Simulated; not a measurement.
**Structure types of MgF₂ compared at 12 GPa**

Structure types of MgF₂ are relaxed in primitive cells with their symmetry kept at 12 GPa, on PAW files; LAPW relaxes the small cells further and takes the PAW cell for the others (marked *). The enthalpy is E + pV at zero temperature, without zero-point motion. Only the types listed were tried, and differences under about 5 meV/atom are mesh noise. The real phase may be another.

Level of theory: DFT with PBE, scalar-relativistic, in the program; Fermi–Dirac smearing of 0.05 eV, no spin polarisation. LAPW: all electrons, basis error target 0.5 meV/atom; PAW: frozen-core files, cutoff 420 eV.

k meshes: rutile 7×7×11, fluorite 11×11×11.

Task: Order the types by LAPW enthalpy, lowest first.
A. rutile
B. fluorite

Result: A (0 meV/atom), B (94 meV/atom).

| start type | ends as | a, b, c (Å) | V (Å³/atom) | H − H(lowest), LAPW (meV/atom) | same, PAW |
| --- | --- | --- | --- | --- | --- |
| rutile* | rutile, P4_2/mnm | 4.524, 4.524, 3.005 | 10.25 | 0.0 | 0.0 |
| fluorite | fluorite, Fm-3m | 4.845, 4.845, 4.845 | 9.48 | 93.8 | 95.2 |

Task: Split the lead of rutile over fluorite into energy and pV.

Result: For fluorite less rutile: ΔE = +151.6 meV/atom, and p·ΔV = 12 GPa × -0.7710 Å³ × 6.242 meV/(GPa·Å³) = -57.7 meV/atom, together 93.9 meV/atom. rutile wins by its internal energy, though it is the less dense.

Task: Would fluorite gain on rutile at higher pressure?

Result: Yes: dH/dp = V, and its volume is smaller by 0.77 Å³/atom. Held constant, that would close the gap after about 19 GPa more, a rough figure, since the volume difference changes with pressure.

Time and hardware: 4 timed runs behind this (inputs of 3 to 6 atoms) needed 5.3 to 33 s of wall time each, on 2 threads of Arm Neoverse V2. Launch command: `dft run input.yaml --threads 2 --pin off --max-ram 5120MiB --backend cpu --events-out ev --progress --plain --runs-dir out`. The hosts were shared, so the times are rough. The program was a development build.
